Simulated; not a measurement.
5 guesses for Al2GaN3 and where they end

The calculation used an electronic-structure code, DFT PBE, scalar-relativistic, plane waves, PAW. All cells share a 420 eV cutoff and Γ-centred k meshes spaced about 0.3 Å⁻¹ or finer (0.25 for metals, 2π included). No spin polarisation in the final relaxations.

Each guess was relaxed in cell and atoms at zero pressure, within the symmetry of its start. All energies are static (0 K, no zero-point motion). Coordination counts N atoms around Al and Ga (those within 1.25 times the shortest such distance or 1.15 times the sum of covalent radii).

```csv
guess,made from,start group,V start (Å³/atom),end group,V end (Å³/atom),coordination at the end,gap on mesh (eV),E over the lowest end (meV/atom)
1,a cell proposed by chemical analogy,I-4m2,11.5,I-4m2,11.0,"Al 4, Ga 4",3.02,16
2,a cell proposed by chemical analogy,Cmc2_1,11.5,Cmc2_1,11.0,"Al 4, Ga 4",3.23,0
3,a cell proposed by chemical analogy,P3m1,11.5,P3m1,11.0,"Al 4, Ga 4",2.82,20
4,a cell proposed by chemical analogy,Imm2,11.5,Imm2,11.0,"Al 4, Ga 4",3.06,14
5,a cell proposed by chemical analogy,P6_3mc,11.5,?,?,?,?,?
```

Guess 5 as it starts:

```cif
data_structure
_symmetry_space_group_name_H-M 'P6_3mc'
_symmetry_Int_Tables_number 186
_cell_length_a 3.2068
_cell_length_b 3.2068
_cell_length_c 15.5220
_cell_angle_alpha 90.000
_cell_angle_beta 90.000
_cell_angle_gamma 120.000
_cell_volume 138.24
loop_
_atom_site_label
_atom_site_type_symbol
_atom_site_symmetry_multiplicity
_atom_site_Wyckoff_symbol
_atom_site_fract_x
_atom_site_fract_y
_atom_site_fract_z
_atom_site_occupancy
Al1 Al 2 b 0.66667 0.33333 0.16667 1
Al2 Al 2 b 0.66667 0.33333 0.83333 1
Ga1 Ga 2 b 0.33333 0.66667 0.00000 1
N1 N 2 b 0.33333 0.66667 0.12700 1
N2 N 2 b 0.33333 0.66667 0.79370 1
N3 N 2 b 0.66667 0.33333 0.96030 1
```

**Question.** Predict the end of this guess and its energy over the lowest end.

**Answer.** It ends in Al and Ga ordered on wurtzite sites, space group P6_3mc (No. 186), with a = 3.158 Å, c = 15.307 Å, 11.0 Å³/atom and a gap of 3.02 eV; its coordination is Al 4, Ga 4. It lies 5 meV/atom over the lowest end, above guess 2 and below guess 4. Counting N atoms around Al and Ga, this end and the lowest (guess 2) both have Al 4, Ga 4.

```
CELL_PARAMETERS angstrom
3.15813 0.00000 0.00000
-1.57906 2.73502 0.00000
0.00000 0.00000 15.30654
ATOMIC_POSITIONS crystal
Al 0.66667 0.33333 0.16838
Al 0.66667 0.33333 0.83176
Al 0.33333 0.66667 0.66838
Al 0.33333 0.66667 0.33176
Ga 0.33333 0.66667 0.00066
Ga 0.66667 0.33333 0.50066
N 0.33333 0.66667 0.13041
N 0.33333 0.66667 0.79325
N 0.66667 0.33333 0.95654
N 0.66667 0.33333 0.63041
N 0.66667 0.33333 0.29325
N 0.33333 0.66667 0.45654
```

Formation energies are uncorrected and refer to the elements' standard structures at the same level (N₂ as a molecule).

**Question.** Is the lowest end bound against the elements?

**Answer.** Yes: its formation energy is −1.057 eV/atom. It lies below the elements, which doesn't yet make it stable against other compounds or structures.

Kohn–Sham gaps at this level usually fall short of measured ones. Cells relaxed within their symmetry can be saddle points. A lower structure may well exist outside this small set. Some structure types and database cells were kept out of the candidates from the start, so a known form may be missing.

Cost: 10 of the runs behind this (PBE cell relaxation; inputs of 6 to 12 atoms) needed 15 s to 4 min of wall time each (median 77 s), on one thread of Arm Neoverse N1. Launch command: `dft run input.yaml --threads 1 --pin off --max-ram 2560MiB --backend cpu --events-out ev --progress --plain --runs-dir out`. The hosts were shared, and the program was a development build.
